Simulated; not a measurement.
**Charge transition levels of Ca started on an Al site next to H started midway between two neighbours in wurtzite AlN**

Supercell of 97 atoms (a = 9.341 Å, b = 10.787 Å, c = 9.967 Å, α = 90.00°, β = 90.00°, γ = 90.00°), the single k point (¼, ¼, ¼) without its symmetry partners, the program with PAW and plane waves, without spin–orbit coupling. Each charge state was relaxed with PBEsol; other functionals are single points on PBEsol atoms; where several starts ran, each row takes the lowest. The valence top and gap of the host come from its small cell on a dense mesh, with the band extrema sought between the mesh points, lined up by the mean potential. Energies hold the monopole and alignment terms (assumed dielectric constant 8.5) and put the Fermi level at the host's valence top.

PBEsol (host gap 4.09 eV):

| charge | energy less that of q = 0 (eV) | moment (μB) | nearest atoms to the placed atom or the middle of the vacant sites (Å) |
| --- | --- | --- | --- |
| 0 | 0.000 | 0 (no spin) | H 1.95, N 2.12, N 2.13, N 2.25 |
| −1 | 4.301 | 1.0 | H 1.93, N 2.16, N 2.17, N 2.29 |

(1) Where do the PBEsol transition levels lie? A level (q/q′) is [E(q′) − E(q)]/(q − q′).

HSE06 (host gap 5.54 eV):

```csv
charge,energy less that of q = 0 (eV),moment (μB),nearest atoms to the placed atom or the middle of the vacant sites (Å)
0,0.000,0 (no spin),"H 1.95, N 2.12, N 2.13, N 2.25"
−1,5.296,1.0,"H 1.93, N 2.16, N 2.17, N 2.29"
```

(2) Where do the HSE06 transition levels lie? A level (q/q′) is [E(q′) − E(q)]/(q − q′).

(3) By HSE06 the formation energies against the elements at the valence top are 4.10 eV (q = 0), 9.39 eV (q = −1). Which of these states is stable with the Fermi level 1.39 eV above the valence top?

A level within a few tenths of an eV of an edge may be shallow, or near the edge only because that functional's gap is too small. A cell of this size at one k point can't place a shallow carrier.

Semilocal functionals tend to spread a hole or an electron that a hybrid traps, and a hybrid on PBEsol atoms lacks the distortion that traps it.

Each state relaxed from few starts and may have missed a lower structure; the structure can change with the charge, also beyond the atoms listed.

A level outside the gap means that one of its two charge states isn't stable for a Fermi level in the gap, in this cell.

## Answers

(1) Among the charges computed, from the valence top: (0/−1) at 4.30 eV, above the gap.

(2) Among the charges computed, from the valence top: (0/−1) at 5.30 eV.

(3) E(q) + q·E_F gives 4.10 eV (q = 0), 8.00 eV (q = −1), so q = 0 (charges beyond the list could lie lower).

Wall-clock times, where recorded: PBEsol single point (4 runs), 0.7 to 31 s each on 7 to 8 threads, plus one NVIDIA GB300 GPU for one of the runs; HSE06 single point (7 runs), 2.8 s to 11 min each on 7 to 8 threads, plus one NVIDIA GB300 GPU for 2 of the runs; PBEsol relaxation (2 runs, 97 atoms), 2.4 to 5.8 min each on 7 threads. They ran on 7 to 8 threads of Arm Neoverse V2 (where recorded), plus one NVIDIA GB300 GPU for 3 of the runs. Each time covers all that its run computed. Some machines were shared, so the times are rough. The program was a development build.
